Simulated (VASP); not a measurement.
# F₂: dipole of a molecule

F₂, molecule in box, 2 atoms in the cell. R2SCAN; PAW potentials F (PBE set).

Vacuum between images (Å): 15; Starting geometry: molecule relaxed first with the same functional.

## Input

INCAR:
```
SYSTEM = F
ALGO     = Normal         ! electronic algorithm
DIPOL    = 0.5 0.5 0.5  
EDIFF    = 1E-6           ! SCF threshold, eV
ENCUT    = 725            ! plane-wave cutoff, eV
IDIPOL   = 4            
ISMEAR   = 0              ! smearing method
ISYM     = 0            
LASPH    = .True.         ! aspherical terms in the spheres
LCHARG   = .False.        ! write CHGCAR
LDIPOL   = .True.       
LMIXTAU  = .True.       
LREAL    = .False.        ! projectors in reciprocal space
LVHAR    = .True.       
LWAVE    = .False.        ! write WAVECAR
METAGGA  = R2SCAN         ! meta-GGA
NELM     = 120            ! most SCF steps
PREC     = Accurate       ! precision mode
SIGMA    = 0.01           ! smearing width, eV
```

KPOINTS:
```
Automatic mesh
0
Gamma
  1 1 1
  0 0 0
```

POSCAR:
```
F
1.0
   16.2000000000      0.0000000000      0.0000000000
    0.0000000000     16.2000000000      0.0000000000
    0.0000000000      0.0000000000     16.2000000000
F
2
Direct
    0.4630608311      0.5134331797      0.4813333148
    0.5369391689      0.4865668203      0.5186666852
```

Commands:
```
cat potpaw_PBE.64/F/POTCAR > POTCAR
mpirun -np 4 vasp_gam > vasp.out
```

## Result

- Dipole moment (D): 0.00
- HOMO under the vacuum level (eV): 9.99
- HOMO-LUMO gap (eV): 4.49

VASP 6.6.1 took 483 s on 4 cores (Intel Xeon 6975P-C (Granite Rapids)), a shared host.
